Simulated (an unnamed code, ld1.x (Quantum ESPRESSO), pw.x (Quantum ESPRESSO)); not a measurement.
Li: does the TM potential hold in the solid?

| Item | Value |
| --- | --- |
| Element | Li |
| Generator | ld1.x (Quantum ESPRESSO) 7.5 |
| Type | norm-conserving Troullier–Martins (Kleinman–Bylander form) |
| Functional | LDA (PW92) |
| Relativity | scalar-relativistic |
| Frozen core | [He] |
| Valence charge | 1 |
| Reference configuration | 2s0.5 2p0 (charge +0.5) |
| Partial waves | 2s (bound): rc 1.80 bohr; 2p (bound, empty): rc 4.20 bohr |
| Local potential | the p channel |
| Core correction | a·sin(br)/r model core inside 1.72 bohr |

Atomic tests: cutoffs needed: 6 Ry and 18 Ry (the cutoffs (Ry, on a coarse ladder) from which the occupation-weighted sum of valence levels, in a spherical-Bessel basis at the reference potential, stays within 10 and 1 mRy of its value at 400 Ry); ghost test: no extra level below or beside the all-electron valence levels (s, p, d, f tested) (spherical-Bessel basis up to 400 Ry, 20 bohr box); largest excitation error: +1.2 meV (all-electron minus pseudo) for 2s0 2p1, out of 2 test configurations.

Crystal test: diamond Li in pw.x 7.5, no spin, 8³ k-points, Fermi–Dirac smearing 0.01 Ry, cutoffs 50/200 Ry. The reference is all-electron LAPW (unnamed code) with the same functional, mesh and smearing; V0 and B0 come from Birch–Murnaghan fits to the pressures at five volumes. Errors are pseudo minus all-electron; Δ is the rms difference of the E(V) curves that follow from these fits, minima aligned, over ±6 % about the mean V0. Mesh and smearing are coarse, so the numbers serve the comparison and aren't converged zero-temperature values; the lattice is a test structure that the element need not adopt.

```tsv
V (Å³/atom)	P all-electron (GPa)	P pseudo (GPa)
22.439	0.31	0.36
23.029	0.14	0.20
23.620	-0.01	0.04
24.210	-0.15	-0.09
24.801	-0.27	-0.22
```

All-electron: a0 = 5.734 Å (V0 = 23.57 Å³/atom), B0 = 5.8 GPa.

Pseudopotential: mean pressure error (GPa): +0.06; a0 (Å): 5.753; a0 error (%): +0.33; B0 error (%): -2.9; Δ (meV/atom): 0.3. The largest radius (4.20 bohr) exceeds half the bond length (2.35 bohr), so the spheres overlap, which is one possible source of error among others.

Problem. At the middle volume, how do free energy and pressure move when the wave cutoff is lowered (ecutrho kept at four times it)?

Solution.

| cutoff (Ry) | shift of F (meV/atom) | shift of P (GPa) |
| --- | --- | --- |
| 22 | +4.1 | -0.06 |
| 30 | +2.7 | +0.01 |
| 40 | +1.1 | -0.03 |

The run at the middle volume (29 k-points, 5 iterations) took about 3 s on one core of a shared host (Neoverse-V2, 96 threads, 742 GiB, load 26).
